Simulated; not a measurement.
## IrCl$_{4}$ single point

input.yaml

```yaml
crystal:
  lattice:
    - [3.946253, 4.147013, -0.025717]
    - [4.008659, -4.206443, 0.046891]
    - [-0.009506, 0.031045, -3.577509]
  atoms:
    - { symbol: Cl, position: [0.189952, 0.799492, 0.482313] }
    - { symbol: Cl, position: [0.804742, 0.178629, 0.475182] }
    - { symbol: Ir, position: [0.015781, 0.031416, 0.015329] }
    - { symbol: Cl, position: [0.270917, 0.29462, 0.976335] }
    - { symbol: Cl, position: [0.708081, 0.728112, 0.992942] }
kpoints:
  mp_grid: { grid: [3, 3, 5], shift: [0.0, 0.5, 0.0] }
magnetization:
  spin_polarized: false
scf:
  occupations: { method: fermi_dirac, width: 0.0724 }
  lower_state_search: "off"
  max_iter: 200
hamiltonian:
  pseudopotentials: { kind: paw }
  xc: r2scan
basis:
  ecutwfc: 500
  fft_grid_basis: typed
output:
  forces: true
  stress: true
  eigenvalues: true
  populations: true
  elf: true
  write_potential: true
  volumetric_format: npy
  dos:
    e_range: [-12, 8]
    de: 0.05
    projected: { site_lists: { Cl: [Cl], Ir: [Ir] } }
checkpoint:
  read: saved_state
```

The saved state is an earlier solution for the same cell, perhaps on another mesh. 

Output (shortened):

```
Free energy (F): -16284.7803 eV
Harris-Foulkes:  -16284.7803 eV  (|F-HF|=1.56e-8)
Internal energy: -16284.6820 eV  (E = F + TS)
E sigma→0 (E₀):  -16284.7311 eV
Entropy (-TS):   -0.0983 eV (-19.665 meV/atom)
Fermi energy:    4.4012 eV
--- Per-component energies (eV) ---
  E_band       = -516.8350
  E_kinetic    = 1263.6363
  E_local      = -4108.4621  (includes V_loc(G=0)·N_el)
  E_nonlocal   = 188.5126
  E_hartree    = 1588.5885
  E_xc         = -667.7068
  E_vxc        = -865.6214  (∫ρ·V_xc dr)
  E_paw        = -11915.3749  (= ΣΔE_a)
  E_vpaw       = -220.3500  (= ΣTr[D̂ρ^β])
  E_aug_tail   = 0.0001  (compensation charges beyond the density's cutoff)
  E_vtau       = 48.2724  (kinetic-family band-sum trace: ∫τ·v_τ [+ j·A + Jᵃ·Aᵃ] dr)
  E_ewald      = -2633.0131
  E_core_change = -0.8625  (= ΣΔE_core)
  E_smearing   = -0.0983  (= −TS)
--- Forces (eV/Å), atoms counted from 1 ---
  atom   1  Cl     0.8990    -1.2120    -0.1100
  atom   2  Cl     0.7316    -0.6815    -1.4155
  atom   3  Ir    -6.7820     1.6337     1.3841
  atom   4  Cl     4.3301     0.0743     0.1081
  atom   5  Cl     0.8215     0.1855     0.0333
--- Stress (GPa, compression-positive) ---
        8.9586       0.4293       0.6778
        0.4293      -0.9577       2.7403
        0.6778       2.7403      -1.8156
  P = ⅓ Tr σ = 2.0618 GPa (20.618 kbar)
--- Löwdin populations: 5 sites ---
  site symbol       q [e]
     0     Cl      7.1652
     1     Cl      7.0506
     2     Ir     16.0499
     3     Cl      7.1343
     4     Cl      7.3429
  spilling = 0.0057 (of n_electrons = 45.0000)
```

Origin: a cell with some sites substituted, so it need not be a known compound. Caveats: many states at the Fermi level without spin polarisation, so a magnetic state may lie lower; the k mesh is coarse if the cell is a metal; atoms or cell far from equilibrium.

The run behind this (5 atoms in its input) needed 7 s on 2 threads (processor not recorded). The program was a development build.
